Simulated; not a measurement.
A free-standing honeycomb monolayer of PbS was relaxed with 5 functionals in a plane-wave code, cell and atoms free, the symmetry of the start kept (meshes: PBE 6×6×1, r2SCAN 6×6×1, PBEsol 6×6×1, LDA 6×6×1, HSE06 6×6×1). Note: simulated data, non-magnetic, for a generated structure that need not be the stable one.

The LDA result:
```yaml
crystal:
  lattice:
    - [3.79279, 0.00000, 0.00000]
    - [-1.89640, 3.28465, 0.00000]
    - [0.00000, 0.00000, 26.66738]
  atoms:
    - { symbol: Pb, position: [0.33333, 0.66667, 0.28002] }
    - { symbol: S, position: [0.66667, 0.33333, 0.33496] }
```
Two periodic directions, a and b.

In-plane lattice: a = 3.793 Å, b = 3.793 Å, γ = 120.0°; thickness between the outer nuclei 1.47 Å. Pb is surrounded by 3 S at 2.63 Å; S is surrounded by 3 Pb at 2.63 Å.

Q: What lattice does HSE06 give?

A: a = 3.903 Å; the area differs by +5.9 % from LDA's. Around Pb lie 3 S at 2.66 Å; around S lie 3 Pb at 2.66 Å.

Q: How does the cell change with PBEsol?

A: a = 3.851 Å; the area differs by +3.1 % from LDA's. Around Pb lie 3 S at 2.66 Å; around S lie 3 Pb at 2.66 Å.

Q: Held at the r2SCAN cell, what mean stress do LDA and PBE find, and does its sign point to their own minimum?

A: Yes. LDA -1.08 N/m, and its relaxed area is -5.3 % from r2SCAN's; PBE +0.67 N/m, and its relaxed area is +3.1 % from r2SCAN's. Compression counts positive, so a positive stress asks for a larger cell.

Time and hardware: 7 timed runs behind this (inputs of 2 atoms) took 5.4 s to 1.9 min of wall time each (median 33 s), on 2 threads of AMD EPYC 7R13 (Zen 3), plus one NVIDIA H100 GPU for 5 of the runs. Of these: LDA single point, 5.4 s on 2 threads; HSE06 relaxation, 1.9 min on one NVIDIA H100 GPU, with 2 threads. Each time covers all that its run computed. The hosts were shared, so the times are rough. The program was a development build.
